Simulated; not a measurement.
**In5Sb2As3: balancing the decomposition**

Level of theory: DFT PBE, scalar-relativistic, plane waves, PAW. All cells share a 420 eV cutoff and Γ-centred k meshes spaced at most about 0.3 Å⁻¹ (about 0.25 or finer for metals, 2π included). No spin polarisation.

Energies over the elements count from the elements' standard structures at the same level, with no fitted energy shifts.

Temperature and zero-point effects are left out. Spin–orbit coupling, which can matter for Sb, is left out. The reference form of As is held partly by dispersion forces, which this level lacks.

A trial structure of In5Sb2As3 (reached from: As/Sb ordered on a cell of InSb; relaxed: space group P2 (No. 3), a = 8.312 Å, b = 3.012 Å, c = 10.481 Å, β = 99.7°) has a formation energy of 0.085 eV/atom. It holds Sb–Sb chains (shortest 3.01 Å). At its composition the lowest mixture among the elements and 9 reference phases computed alike (others may be missing) consists of these:

| phase | source | ΔE_f (eV/atom) |
| --- | --- | --- |
| InAs (F-43m) | COD | -0.244 |
| InSb (F-43m) | COD | -0.128 |

Q: Write the balanced decomposition and find its energy per atom, per formula unit and per mole of formula units.

A: Balancing In, Sb and As gives In5Sb2As3 → 3 InAs + 2 InSb. The left side holds 10 atoms, and the products take 6/10 (InAs) and 4/10 (InSb) of them. The mixture therefore lies at 6/10 × (-0.244) + 4/10 × (-0.128) = -0.198 eV/atom. The reaction energy is -0.198 − (0.085) = -0.283 eV/atom. Times 10 atoms that is -2.830 eV per In5Sb2As3, and times 96.485 it is -273 kJ per mole of In5Sb2As3. Decomposition is downhill, so the trial structure is unstable against this mixture.
